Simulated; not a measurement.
**Notes on LaCuSeO**

```
O Se La Cu
1.0
     4.05304    0.00000    0.00000
     0.00000    4.05304    0.00000
     0.00000    0.00000    8.63846
O Se La Cu
2 2 2 2
Cartesian
  1.0133 3.0398 0.0000
  3.0398 1.0133 0.0000
  1.0133 1.0133 5.7100
  3.0398 3.0398 2.9284
  1.0133 1.0133 1.2768
  3.0398 3.0398 7.3617
  1.0133 3.0398 4.3192
  3.0398 1.0133 4.3192
```

The numbers come from plane-wave PAW DFT: PBEsol, with U_eff = 6.25 eV on Cu d (atomic projectors), no spin polarisation, 420 eV, 6×6×4 Γ-centred k points, methfessel-paxton occupations (width 0.0193 eV). Nothing was relaxed.

(1) Describe some of the short contacts.

(2) Which element gives electrons and which takes them?

(3) What does the stress say?

(4) What is the character of the valence top and the conduction bottom?

(5) Metal or insulator? Give the gap.

Origin: a known structure type with other elements, at an estimated volume, so it need not be a known compound. Caveats: a Hubbard term without moments, so a magnetic state may lie lower.

Run time, from a saved density: 85 s on 1 thread of Arm Neoverse V2 (shared host), peak memory 1 GiB. The time holds forces, stress, Bader, DOS, bands, ELF.

Results:

(1) O–La at 2.40 Å: least valence density 0.44 e/Å³ and ELF 0.22 there. Se–Cu at 2.46 Å: least valence density 0.40 e/Å³ and ELF 0.22 there. Cu–Cu at 2.87 Å: least valence density 0.18 e/Å³ and ELF 0.17 there. These are pseudo-fields; inside the PAW spheres they differ from the all-electron ones.

(2) Bader charges in e: La +1.94, Cu +0.23, Se -0.88, O -1.29. In the mean La gives up most and O takes most.

(3) The pressure is -1.6 GPa (compression positive), so with the atoms held at these fractions the cell would first shrink; the forces are large, so a full relaxation may end otherwise.

(4) Within 0.7 eV of the edges, the states project mainly on Se p (65 %) and Cu d (19 %) below the gap and on La d (33 %) and La f (32 %) above it.

(5) The gap is 1.60 eV, direct at the points sampled.
